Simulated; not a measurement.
# Is this Ca structure a true minimum?

The cell was found from a structure generator's guess, not taken from experiment.

The calculation used DFT PBE, scalar-relativistic, plane waves, PAW. Cutoff 420 eV; k points 10×10×10 on the computed 3-atom cell (Γ-centred); Gaussian smearing, width 0.10 eV; no spin polarisation.

The cell below (3 atoms, space group Fmmm (No. 69)) is relaxed within its symmetry.

```
CELL_PARAMETERS angstrom
0.00000 3.34772 6.47282
3.50384 0.00000 6.47282
3.50384 3.34772 0.00000
ATOMIC_POSITIONS crystal
Ca 0.50000 0.50000 0.50000
Ca 0.00000 0.50000 0.00000
Ca 0.50000 0.00000 0.50000
```

For the test a repeat of it with 6 atoms (edges 4.85, 7.29, 9.69 Å) was strained at random (σ = 1.5 % a component), the atoms were moved at random (σ = 0.15 Å), and all was relaxed again on a coarse 6×4×4 mesh (in the run’s order of axes) with 0.20 eV smearing, with no symmetry imposed.

**Question.** Is the structure stable against such a distortion?

**Answer.** It doesn't return. The energy falls by 474 meV/atom on that mesh, the volume changes by -16.3 %, and the end has space group I4/mmm (No. 139) at a loose tolerance. Relaxed again on a 20×20×20 mesh with 0.10 eV smearing, the new structure lies 483 meV/atom below the first (mesh in the axes of the run's cell; the cell below is made exact in the group named). Space group Fm-3m (No. 225), cubic, a = 5.527 Å. Ca is surrounded by 12 Ca at 3.91 Å.

```cif
data_structure
_symmetry_space_group_name_H-M 'Fm-3m'
_symmetry_Int_Tables_number 225
_cell_length_a 5.5267
_cell_length_b 5.5267
_cell_length_c 5.5267
_cell_angle_alpha 90.000
_cell_angle_beta 90.000
_cell_angle_gamma 90.000
_cell_volume 168.81
loop_
_atom_site_label
_atom_site_type_symbol
_atom_site_symmetry_multiplicity
_atom_site_Wyckoff_symbol
_atom_site_fract_x
_atom_site_fract_y
_atom_site_fract_z
_atom_site_occupancy
Ca1 Ca 4 a 0.00000 0.00000 0.00000 1
```

Wall-clock times, where recorded: PBE single point (6 atoms), 46 s; PBE cell relaxation (3 runs), 1.8 to 9.2 min each. They ran on one thread of AMD EPYC 7R43 (Zen 3). Launch command: `dft run input.yaml --threads 1 --pin off --max-ram 2560MiB --backend cpu --events-out ev --progress --plain --runs-dir out`. This isn't a like-for-like benchmark. The hosts were shared, so the times are rough. The program was a development build.
